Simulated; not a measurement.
All numbers below come from an electronic-structure code, DFT PBE, scalar-relativistic, plane waves, PAW. All cells share a 420 eV cutoff and Γ-centred k meshes spaced at most about 0.3 Å⁻¹ (about 0.25 or finer for metals, 2π included). No spin polarisation.

Each guess is relaxed in cell and atoms at zero pressure, on a coarse mesh first where it starts far from rest and then on a converged one. The steps can't lower the symmetry of the start, but it can rise. Energies are static (0 K, no zero-point motion).

Two unrelaxed guesses for MgTe₅:

A.

```cif
data_structure
_symmetry_space_group_name_H-M 'F-43m'
_symmetry_Int_Tables_number 216
_cell_length_a 9.1941
_cell_length_b 9.1941
_cell_length_c 9.1941
_cell_angle_alpha 90.000
_cell_angle_beta 90.000
_cell_angle_gamma 90.000
_cell_volume 777.20
loop_
_atom_site_label
_atom_site_type_symbol
_atom_site_symmetry_multiplicity
_atom_site_Wyckoff_symbol
_atom_site_fract_x
_atom_site_fract_y
_atom_site_fract_z
_atom_site_occupancy
Mg1 Mg 4 b 0.50000 0.00000 0.00000 1
Te1 Te 16 e 0.37395 0.12605 0.37395 1
Te2 Te 4 d 0.25000 0.25000 0.75000 1
```

B.

```cif
data_structure
_symmetry_space_group_name_H-M 'P-6m2'
_symmetry_Int_Tables_number 187
_cell_length_a 6.7825
_cell_length_b 6.7825
_cell_length_c 4.7725
_cell_angle_alpha 90.000
_cell_angle_beta 90.000
_cell_angle_gamma 120.000
_cell_volume 190.13
loop_
_atom_site_label
_atom_site_type_symbol
_atom_site_symmetry_multiplicity
_atom_site_Wyckoff_symbol
_atom_site_fract_x
_atom_site_fract_y
_atom_site_fract_z
_atom_site_occupancy
Mg1 Mg 1 f 0.66667 0.33333 0.50000 1
Te1 Te 3 k 0.88049 0.11951 0.50000 1
Te2 Te 1 e 0.66667 0.33333 0.00000 1
Te3 Te 1 c 0.33333 0.66667 0.00000 1
```

Problem. Do they relax into the same structure? If not, which is lower?

Solution. No. A ends lower, by 267 meV/atom. A: F-43m at 32.4 Å³/atom → F-43m at 30.4 Å³/atom; B: P-6m2 at 31.7 Å³/atom → P-6m2 at 47.4 Å³/atom. Counting Te atoms around Mg (those within 1.25 times the shortest such distance or 1.15 times the sum of covalent radii, 1.27 where that leaves under three; the shortest distance is added where it exceeds 1.18 times the sum of covalent radii), the end of A has Mg 16 from 3.7 Å and the end of B has Mg 5. The end of B holds Te–Te units of three or more atoms (shortest 2.84 Å); in the end of A the shortest Te–Te distance is 3.18 Å, near bonding range too. End of A. Conventional cell: a = 9.006 Å. Mg is surrounded by 16 Te at 3.73–3.90 Å; Te on a site of symmetry 3m is surrounded by 6 Te at 3.18–3.19 Å, 3 Te at 3.73 Å and 3 Mg at 3.73 Å; around Te on a site of symmetry -43m lie 12 Te at 3.73 Å and 4 Mg at 3.90 Å. End of B. Conventional cell: a = 7.857 Å, c = 5.316 Å. Mg is surrounded by 2 Te at 2.66 Å and 3 Te at 2.90 Å; Te on a site of symmetry mm2 is surrounded by 2 Te at 2.84 Å, 1 Mg at 2.90 Å, 2 Te at 3.93 Å, 4 Te at 4.78 Å and 2 Te at 5.02 Å; Te on a site of symmetry -6m2 has 2 Mg at 2.66 Å, 6 Te at 3.93 Å and 3 Te at 4.54 Å; 1 more site not described.

Ends held by symmetry can be saddle points. Neither end is the lowest form computed: that has space group P4/mmm (No. 123) and lies 0.53 eV/atom below the better end. Even the lowest of the cells shown lies +0.38 eV/atom against the elements. Spin–orbit coupling, which can matter for Te, is left out. Te stands nearly free of neighbours here, and without spin polarisation the energy of such atoms comes out too high. Some types were kept out of the candidates beforehand, so the set may lack a known form.
